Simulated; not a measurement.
# ZrGe (rocksalt type): how the settings move a single-point run

Question: which choices in the input matter for ZrGe (rocksalt type)?

Method: reference: DFT, PBE, norm-conserving pseudopotentials, the program's default files, scalar-relativistic.

## Step 1: The system as given

The structure is cubic, space group Fm-3m (No. 225). The conventional cell has a = 4.406 Å, b = 4.406 Å, c = 4.406 Å, α = 90.00°, β = 90.00°, γ = 90.00°. Zr (site symmetry m-3m) is surrounded by 6 Ge at 2.20 Å. Ge (site symmetry m-3m) has 6 Zr at 2.20 Å in its first shell of neighbours.

Structure file:

```xyz
2
Lattice="0.0000 2.2028 2.2028 2.2028 0.0000 2.2028 2.2028 2.2028 0.0000" Properties=species:S:1:pos:R:3 pbc="T T T"
Zr    0.0000    0.0000    0.0000
Ge    2.2028    2.2028    2.2028
```

## Step 2: Reference

Contents of input.yaml:

```yaml
crystal:
  lattice:
    - [0.0, 2.2028308071, 2.2028308071]
    - [2.2028308071, 0.0, 2.2028308071]
    - [2.2028308071, 2.2028308071, 0.0]
  atoms:
    - { symbol: Zr, position: [0.0, 0.0, 0.0] }
    - { symbol: Ge, position: [0.5, 0.5, 0.5] }
kpoints:
  mp_grid: { grid: [12, 12, 12] }
scf:
  occupations: { method: fermi_dirac, width: 0.05 }
hamiltonian:
  xc: pbe
  pseudopotentials: { kind: nc }
output:
  forces: true
  stress: true
  eigenvalues: true
```

Run with:

```sh
dft run input.yaml --threads 1 --pin off --max-ram 2048MiB --backend cpu --events-out ev --progress --plain --runs-dir out
```

## Step 3: Changed: xc rpbe

Changes to input.yaml since step 2:

```diff
@@ -13,3 +13,3 @@
 hamiltonian:
-  xc: pbe
+  xc: rpbe
   pseudopotentials: { kind: nc }
```

Q: Predict the outcome of this session. Wanted: for each run, ending; energy change; pressure; gap; force.

As calculated:

| run | ending | energy change | pressure (GPa) | gap (eV) | force (eV/Å) | cycles | time |
| --- | --- | --- | --- | --- | --- | --- | --- |
| reference | converged | - | 265.7 | 0.00 | 0.00 | 7 | 5 s |
| 1: xc rpbe | converged | not comparable | 271.5 | 0.00 | 0.00 | 7 | 5.1 s |

Residual by cycle in the longest SCF loop of each run; runs are numbered as in the table. The quantity is the density residual dr2, in eV.

| cycle | reference | run 1 |
| --- | --- | --- |
| 1 | 1.21 | 1.2 |
| 2 | 0.0414 | 0.0387 |
| 3 | 0.00575 | 0.00591 |
| 4 | 2.1e-4 | 2.0e-4 |
| 5 | 2.3e-6 | 2.5e-6 |
| 6 | 1.3e-7 | 1.3e-7 |
| 7 | 2.9e-9 | 4.4e-9 |

After a change of functional the difference of the totals has no physical meaning; the pressure goes from 265.7 to 271.5 GPa. At this fixed cell a higher pressure means that this functional prefers a larger volume than the reference. The structure is not at rest: the sound run finds 266 GPa, so these are no properties of the relaxed crystal. 

Cost: of two timed runs behind this (inputs of 2 atoms), the shorter took 5 s of wall time and the longer 5.1 s, on one thread of Arm Neoverse V2. The hosts were shared, so the times are rough. The program was a development build.
